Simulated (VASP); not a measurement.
# LaN in VASP: how settings move the PBE single point

Aim: see what changed inputs do to the PBE single point of LaN (zincblende), strained and with displaced atoms. This is a trial cell built on a prototype, not taken from a measured structure, and it needn't be the compound's ground state.

The runs shown are made with VASP 6.6.1. PAW datasets, plane waves. Simulation only: spin-unpolarised, and no claim that this is the phase found in nature.

## 1. Starting point

 Some of the altered inputs switch spin polarisation on.

Space group P1 (No. 1), triclinic; a = 3.838 Å, b = 3.879 Å, c = 3.887 Å, α = 61.5°, β = 62.3°, γ = 62.4° in the conventional setting, 21.40 Å³ an atom. Near La stand 4 N at 2.35–2.50 Å; near N stand 4 La at 2.35–2.50 Å.

Structure file:

```
CELL_PARAMETERS angstrom
-0.08610 2.76840 2.71550
2.71540 -0.08150 2.71080
2.72350 2.77190 -0.08960
ATOMIC_POSITIONS crystal
La 0.99680 0.98690 0.00840
N 0.24990 0.26090 0.23960
```

## 2. The reference run

The input, INCAR:

```
ENCUT = 520.000000
SIGMA = 0.020000
EDIFF = 1.00e-07
GGA = PE
PREC = Accurate
IBRION = -1
ISIF = 2
ISMEAR = -1
NBANDS = 15
NELM = 120
NSW = 0
LASPH = .TRUE.
LCHARG = .FALSE.
LWAVE = .FALSE.
LREAL = .FALSE.
```

The input, KPOINTS:

```
KPOINTS created by Atomic Simulation Environment
0
Gamma
6 6 6
0 0 0
```

The input, POSCAR:

```
La N
 1.0000000000000000
    -0.0861000000000000    2.7684000000000002    2.7155000000000000
     2.7153999999999998   -0.0815000000000000    2.7107999999999999
     2.7235000000000000    2.7719000000000000   -0.0896000000000000
 La  N
   1   1
Cartesian
  2.6168811800000000  2.7023927300000001  5.3813462799999998
  1.3394820700000001  1.3347070500000002  1.3643830100000001
```

Potentials: the recommended PBE PAW datasets, 16 valence electrons.

Launch:

```
$ mpirun -np 1 vasp_std
```

The closing lines of the self-consistent loop in OSZICAR:

```text
DAV:  13    -0.157136952528E+02   -0.72832E-05   -0.15673E-05  5404   0.412E-02    0.984E-03
DAV:  14    -0.157136956403E+02   -0.38749E-06   -0.25213E-06  5771   0.169E-02    0.180E-03
DAV:  15    -0.157136956284E+02    0.11840E-07   -0.16307E-07  3887   0.390E-03
   1 F= -.15713696E+02 E0= -.15713696E+02  d E =-.437983E-11
```

Wall time 1.8 min (1 MPI rank of Intel Xeon Platinum 8488C, shared host); peak memory 0.24 GiB.

Values of the reference: energy (σ→0) -15.7137 eV, pressure 3.03 GPa, gap on the mesh 1.18 eV.

## 3. Variant 1

INCAR: that of step 2 with these lines changed.

```diff
@@ -15 +15,2 @@
 LREAL = .FALSE.
+MAXMIX = 5
```

KPOINTS is that of step 2.

POSCAR is that of step 2.

Launch:

```
$ mpirun -np 1 vasp_std
```

Standard output, without the iteration lines:

```text
POSCAR found type information on POSCAR LaN
 POSCAR found :  2 types and       2 ions
 LDA part: xc-table for (Slater+PW92), standard interpolation
 POSCAR, INCAR and KPOINTS ok, starting setup
 FFT: planning ... GRIDC
 FFT: planning ... GRID_SOFT
 FFT: planning ... GRID
 WAVECAR not read
 entering main loop
```

OSZICAR:

```text
N       E                     dE             d eps       ncg     rms          rms(c)
DAV:   1     0.140174499809E+03    0.14017E+03   -0.60668E+03  3488   0.152E+03
DAV:   2     0.120101700429E+01   -0.13897E+03   -0.12275E+03  4329   0.220E+02
DAV:   3    -0.186186946230E+02   -0.19820E+02   -0.18956E+02  4850   0.117E+02
DAV:   4    -0.193531479298E+02   -0.73445E+00   -0.72946E+00  5646   0.198E+01
DAV:   5    -0.193938706980E+02   -0.40723E-01   -0.40716E-01  4768   0.439E+00    0.108E+01
DAV:   6    -0.160374370304E+02    0.33564E+01   -0.31665E+01  5824   0.319E+01    0.587E+00
DAV:   7    -0.157283605746E+02    0.30908E+00   -0.26918E+00  6057   0.142E+01    0.269E+00
DAV:   8    -0.157190613734E+02    0.92992E-02   -0.34225E-01  5936   0.527E+00    0.869E-01
DAV:   9    -0.157123196916E+02    0.67417E-02   -0.57334E-02  6168   0.188E+00    0.424E-01
DAV:  10    -0.157135687684E+02   -0.12491E-02   -0.53549E-03  5803   0.891E-01    0.856E-02
DAV:  11    -0.157135934575E+02   -0.24689E-04   -0.68168E-04  4377   0.150E-01    0.391E-02
DAV:  12    -0.157136421400E+02   -0.48682E-04   -0.88588E-05  5772   0.105E-01    0.216E-02
DAV:  13    -0.157136911917E+02   -0.49052E-04   -0.63503E-05  4734   0.680E-02    0.703E-03
DAV:  14    -0.157136954775E+02   -0.42859E-05   -0.18397E-05  5973   0.378E-02    0.479E-03
DAV:  15    -0.157136956073E+02   -0.12980E-06   -0.33462E-06  4638   0.123E-02    0.954E-04
DAV:  16    -0.157136956286E+02   -0.21223E-07   -0.12693E-07  4600   0.281E-03
   1 F= -.15713696E+02 E0= -.15713696E+02  d E =-.448942E-11
```

From OUTCAR:

```text
k-points           NKPTS =    112   k-points in BZ     NKDIM =    112   number of bands    NBANDS=     15

   NELECT =      16.0000    total number of electrons

   dimension x,y,z NGX =    30 NGY =   30 NGZ =   30
   dimension x,y,z NGXF=    60 NGYF=   60 NGZF=   60

  energy-cutoff  :      520.00
  volume of cell :       42.80
      direct lattice vectors                 reciprocal lattice vectors
    -0.086100000  2.768400000  2.715500000    -0.175389953  0.178179634  0.181044532
     2.715400000 -0.081500000  2.710800000     0.181660428 -0.172613942  0.181736476
     2.723500000  2.771900000 -0.089600000     0.180509712  0.177733492 -0.175472477

 k-points in reciprocal lattice and weights: KPOINTS created by Atomic Simulation Env
   0.00000000  0.00000000  0.00000000       0.005
   0.16666667  0.00000000 -0.00000000       0.009
   0.33333333  0.00000000 -0.00000000       0.009
   0.50000000  0.00000000  0.00000000       0.005
  -0.00000000  0.16666667  0.00000000       0.009
   0.16666667  0.16666667 -0.00000000       0.009
   0.33333333  0.16666667 -0.00000000       0.009
   0.50000000  0.16666667 -0.00000000       0.009
[... 104 more k-points ...]

 E-fermi :   6.8042

 k-point     1 :       0.0000    0.0000    0.0000
  band No.  band energies     occupation
      1     -24.4793      2.00000
      2      -7.8676      2.00000
      3      -7.8303      2.00000
      4      -7.8189      2.00000
      5      -5.2587      2.00000
      6       4.2125      2.00000
      7       4.2850      2.00000
      8       4.4263      2.00000
      9       7.5627      0.00000
     10      10.2135      0.00000
     11      10.2383      0.00000
     12      10.3444      0.00000
     13      10.8791      0.00000
     14      10.8970      0.00000
     15      10.9224      0.00000

 k-point     2 :       0.1667    0.0000   -0.0000
  band No.  band energies     occupation
      1     -24.4421      2.00000
      2      -8.4888      2.00000
      3      -7.8901      2.00000
      4      -7.8600      2.00000
      5      -4.7508      2.00000
      6       4.2622      2.00000
      7       4.4427      2.00000
      8       4.5991      2.00000
      9       8.2977      0.00000
     10      10.0691      0.00000
     11      10.1748      0.00000
     12      10.2806      0.00000
     13      10.7695      0.00000
     14      10.8105      0.00000
     15      10.9110      0.00000

 k-point     3 :       0.3333    0.0000   -0.0000
  band No.  band energies     occupation
      1     -24.3661      2.00000
      2      -9.3716      2.00000
      3      -7.9723      2.00000
      4      -7.9485      2.00000
      5      -4.1929      2.00000
      6       4.6493      2.00000
      7       4.8526      2.00000
      8       5.0573      2.00000
      9       8.9641      0.00000
     10       9.9958      0.00000
     11      10.1847      0.00000
     12      10.2582      0.00000
     13      10.7402      0.00000
     14      10.7517      0.00000
     15      10.9168      0.00000

[... the tables of k-points 4 to 112 left out ...]

  Total        0.8510919      0.7728757      0.8056535     -0.0041872      0.2590120      0.5613402
  in kB       31.8595000     28.9315826     30.1585740     -0.1567413      9.6957737     21.0130303
  external PRESSURE =      30.3165522 kB  Pullay stress =       0.0000000 kB

 POSITION                                       TOTAL-FORCE (eV/Angst)
 -----------------------------------------------------------------------------------
      2.61688      2.70239      5.38135        -0.030190     -0.393054      0.267846
      1.33948      1.33471      1.36438         0.030190      0.393054     -0.267846
 -----------------------------------------------------------------------------------
    total drift:                                0.000378     -0.000106      0.000028

  FREE ENERGIE OF THE ION-ELECTRON SYSTEM (eV)
  ---------------------------------------------------
  free  energy   TOTEN  =       -15.7136956286 eV

  energy  without entropy=      -15.7136956286  energy(sigma->0) =      -15.71369563
```

It took 1.8 min on 1 MPI rank of Intel Xeon Platinum 8488C, shared host; peak memory 0.24 GiB.

Changed: MAXMIX = 5. The run ends normally. Against the reference the energy moves by less than 0.1 meV/atom. These tags change the road and not the goal, and the results agree.

## 4. Variant 2

INCAR: that of step 2 with these lines changed.

```diff
@@ -8,3 +8,2 @@
 ISMEAR = -1
-NBANDS = 15
 NELM = 120
@@ -15 +14,4 @@
 LREAL = .FALSE.
+ISPIN = 2
+MAGMOM = 2 2
+NBANDS = 9
```

KPOINTS is that of step 2.

POSCAR is that of step 2.

Launch:

```
$ mpirun -np 1 vasp_std
```

Printed to the terminal (iteration lines stand in OSZICAR):

```text
POSCAR found type information on POSCAR LaN
 POSCAR found :  2 types and       2 ions
 LDA part: xc-table for (Slater+PW92), standard interpolation
 POSCAR, INCAR and KPOINTS ok, starting setup
 FFT: planning ... GRIDC
 FFT: planning ... GRID_SOFT
 FFT: planning ... GRID
 WAVECAR not read
 entering main loop
```

OSZICAR:

```text
N       E                     dE             d eps       ncg     rms          rms(c)
DAV:   1     0.161684418178E+03    0.16168E+03   -0.57778E+03  4032   0.233E+03
DAV:   2     0.843801891964E+01   -0.15325E+03   -0.15205E+03  6992   0.316E+02
DAV:   3    -0.157548743719E+02   -0.24193E+02   -0.24006E+02  6477   0.159E+02
DAV:   4    -0.171297541966E+02   -0.13749E+01   -0.13651E+01  5912   0.401E+01
DAV:   5    -0.172553572819E+02   -0.12560E+00   -0.12542E+00  7143   0.133E+01    0.149E+01
DAV:   6    -0.159108543655E+02    0.13445E+01   -0.35122E+01  7493   0.504E+01    0.618E+00
DAV:   7    -0.157277438714E+02    0.18311E+00   -0.36821E+00  7127   0.242E+01    0.272E+00
DAV:   8    -0.157160080101E+02    0.11736E-01   -0.19468E-01  6549   0.657E+00    0.104E+00
DAV:   9    -0.157196701863E+02   -0.36622E-02   -0.39616E-02  6974   0.364E+00    0.645E-01
DAV:  10    -0.157132190959E+02    0.64511E-02   -0.95393E-03  6597   0.201E+00    0.256E-01
DAV:  11    -0.157137625388E+02   -0.54344E-03   -0.25917E-03  6058   0.936E-01    0.111E-01
DAV:  12    -0.157136908376E+02    0.71701E-04   -0.54130E-04  7256   0.397E-01    0.529E-02
DAV:  13    -0.157136809962E+02    0.98414E-05   -0.11376E-04  6270   0.162E-01    0.218E-02
DAV:  14    -0.157136943334E+02   -0.13337E-04   -0.26724E-05  5531   0.684E-02    0.753E-03
DAV:  15    -0.157136955452E+02   -0.12118E-05   -0.58228E-06  6760   0.334E-02    0.451E-03
DAV:  16    -0.157136955863E+02   -0.41127E-07   -0.12971E-06  5662   0.196E-02    0.209E-03
DAV:  17    -0.157136956326E+02   -0.46220E-07   -0.22584E-07  3866   0.762E-03
   1 F= -.15713696E+02 E0= -.15713696E+02  d E =-.146593E-11  mag=     0.0000
```

From OUTCAR:

```text
k-points           NKPTS =    112   k-points in BZ     NKDIM =    112   number of bands    NBANDS=      9

   NELECT =      16.0000    total number of electrons

   dimension x,y,z NGX =    30 NGY =   30 NGZ =   30
   dimension x,y,z NGXF=    60 NGYF=   60 NGZF=   60

  energy-cutoff  :      520.00
  volume of cell :       42.80
      direct lattice vectors                 reciprocal lattice vectors
    -0.086100000  2.768400000  2.715500000    -0.175389953  0.178179634  0.181044532
     2.715400000 -0.081500000  2.710800000     0.181660428 -0.172613942  0.181736476
     2.723500000  2.771900000 -0.089600000     0.180509712  0.177733492 -0.175472477

 k-points in reciprocal lattice and weights: KPOINTS created by Atomic Simulation Env
   0.00000000  0.00000000  0.00000000       0.005
   0.16666667  0.00000000 -0.00000000       0.009
   0.33333333  0.00000000 -0.00000000       0.009
   0.50000000  0.00000000  0.00000000       0.005
  -0.00000000  0.16666667  0.00000000       0.009
   0.16666667  0.16666667 -0.00000000       0.009
   0.33333333  0.16666667 -0.00000000       0.009
   0.50000000  0.16666667 -0.00000000       0.009
[... 104 more k-points ...]

 E-fermi :   6.8276

 k-point     1 :       0.0000    0.0000    0.0000
  band No.  band energies     occupation
      1     -24.4792      1.00000
      2      -7.8676      1.00000
      3      -7.8303      1.00000
      4      -7.8188      1.00000
      5      -5.2587      1.00000
      6       4.2125      1.00000
      7       4.2851      1.00000
      8       4.4263      1.00000
      9       7.5628      0.00000

 k-point     2 :       0.1667    0.0000   -0.0000
  band No.  band energies     occupation
      1     -24.4420      1.00000
      2      -8.4888      1.00000
      3      -7.8901      1.00000
      4      -7.8600      1.00000
      5      -4.7507      1.00000
      6       4.2623      1.00000
      7       4.4427      1.00000
      8       4.5991      1.00000
      9       8.2978      0.00000

 k-point     3 :       0.3333    0.0000   -0.0000
  band No.  band energies     occupation
      1     -24.3660      1.00000
      2      -9.3715      1.00000
      3      -7.9723      1.00000
      4      -7.9485      1.00000
      5      -4.1929      1.00000
      6       4.6494      1.00000
      7       4.8526      1.00000
      8       5.0574      1.00000
      9       8.9642      0.00000

 k-point     4 :       0.5000    0.0000    0.0000
  band No.  band energies     occupation
      1     -24.3272      1.00000
      2      -9.7266      1.00000
      3      -8.0125      1.00000
      4      -7.9912      1.00000
      5      -4.0316      1.00000
      6       4.7440      1.00000
      7       5.0747      1.00000
      8       5.6611      1.00000
      9       8.9557      0.00000

 k-point     5 :      -0.0000    0.1667    0.0000
  band No.  band energies     occupation
      1     -24.4400      1.00000
      2      -8.5596      1.00000
      3      -7.8702      1.00000
      4      -7.8633      1.00000
      5      -4.6793      1.00000
      6       4.2588      1.00000
      7       4.4720      1.00000
      8       4.6110      1.00000
      9       8.2811      0.00000

[... the tables of k-points 6 to 112 left out ...]

  Total        0.8509075      0.7726868      0.8054685     -0.0041671      0.2590393      0.5614190
  in kB       31.8525990     28.9245104     30.1516499     -0.1559901      9.6967943     21.0159792
  external PRESSURE =      30.3095864 kB  Pullay stress =       0.0000000 kB

 POSITION                                       TOTAL-FORCE (eV/Angst)
 -----------------------------------------------------------------------------------
      2.61688      2.70239      5.38135        -0.030231     -0.393141      0.267825
      1.33948      1.33471      1.36438         0.030231      0.393141     -0.267825
 -----------------------------------------------------------------------------------
    total drift:                                0.000335     -0.000204      0.000002

  FREE ENERGIE OF THE ION-ELECTRON SYSTEM (eV)
  ---------------------------------------------------
  free  energy   TOTEN  =       -15.7136956326 eV

  energy  without entropy=      -15.7136956325  energy(sigma->0) =      -15.71369563
```

It took 2.6 min on 1 MPI rank of Intel Xeon Platinum 8488C, shared host; peak memory 0.27 GiB.

Changed: ISPIN = 2, MAGMOM = 2 2, NBANDS = 9. The run ends normally. Against the reference the energy moves by less than 0.1 meV/atom. The run starts with moments and ends with 0.00 μB a cell: no net moment is left.

## 5. Comparison

| run | changed | ending | energy change (meV/atom) | pressure (GPa) | gap on the mesh (eV; negative: overlap) | electronic steps | time | usable |
| --- | --- | --- | --- | --- | --- | --- | --- | --- |
| ref. | – | converged | 0 | 3.0 | 1.18 | 15 | 1.8 min | yes |
| 1 | MAXMIX = 5 | converged | 0.0 | 3.0 | 1.18 | 16 | 1.8 min | yes |
| 2 | ISPIN = 2, MAGMOM = 2 2, NBANDS = 9 | converged | 0.0 | 3.0 | – | 17 | 2.6 min | yes |

What this shows: Of 2 altered inputs, 2 gave usable results.
